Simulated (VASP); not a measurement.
# BH, molecular dynamics at constant energy: which settings are enough?

BH, molecule in box, 2 atoms in the cell. PBE, molecular dynamics; PAW potentials B, H (PBE set). VASP 6.6.1.

Wanted: spread of the conserved energy within 0.5 meV/atom.

Ensemble: NVE; Starting temperature (K): 1000; Hydrogen mass (amu): natural.

POSCAR:
```
BH
1.0
    9.0000000000      0.0000000000      0.0000000000
    0.0000000000      9.0000000000      0.0000000000
    0.0000000000      0.0000000000     11.0000000000
B H
1 1
Direct
    0.5014444400      0.5023333300      0.4470727300
    0.5014444400      0.5023333300      0.5591090900
```

## Time step (fs)

| Time step (fs) | Spread of the conserved energy (meV/atom) | Time (s) |
|---|---|---|
| 3 | 38.98 | 56 |
| 2 | 8.69 | 75 |
| 1.5 | 4.14 | 69 |
| 1 | 1.53 | 97 |
| 0.75 | 0.89 | 122 |
| 0.5 | 0.37 | 153 |
| 0.25 (reference) | 0.09 | 225 |

Chosen: 0.5, the loosest value from which every tighter one stays within the tolerance.

## All choices together

| Input | Spread of the conserved energy (meV/atom) | Time (s) |
|---|---|---|
| chosen settings | 0.37 | 153 |
| reference settings throughout | 0.09 | 225 |

The tolerance is met.

## The input

INCAR:
```
GGA = PE
PREC = Normal
ENCUT = 320
EDIFF = 1E-6
NELMIN = 4
NELM = 60
ALGO = Normal
LREAL = Auto
LASPH = True
ISMEAR = 0
SIGMA = 0.05
ISYM = 0
LWAVE = False
LCHARG = False
IBRION = 0
NSW = 80
POTIM = 0.5
TEBEG = 1000
MDALGO = 1
ANDERSEN_PROB = 0.0
ISIF = 0
RANDOM_SEED = 692649 0 0
NCORE = 4
```

KPOINTS:
```
k-points
0
Gamma
  1 1 1
```

Commands:
```
cat potpaw_PBE.64/B/POTCAR potpaw_PBE.64/H/POTCAR > POTCAR
mpirun -np 4 vasp_gam > vasp.out
```

Limits: 40 fs of 2 atoms are too short for converged averages; so short a run can't show a slow drift of the energy.

The chosen input took VASP 6.6.1 153 s on 4 cores (Intel Xeon Platinum 8259CL @ 2.50GHz (Skylake/Cascade Lake)), a shared host.

## An input that fails: time step far too long

It ends without the result that was asked for.

Changes against the starting input:
```
- NSW = 80
- POTIM = 0.5
+ NSW = 20
+ POTIM = 5
```
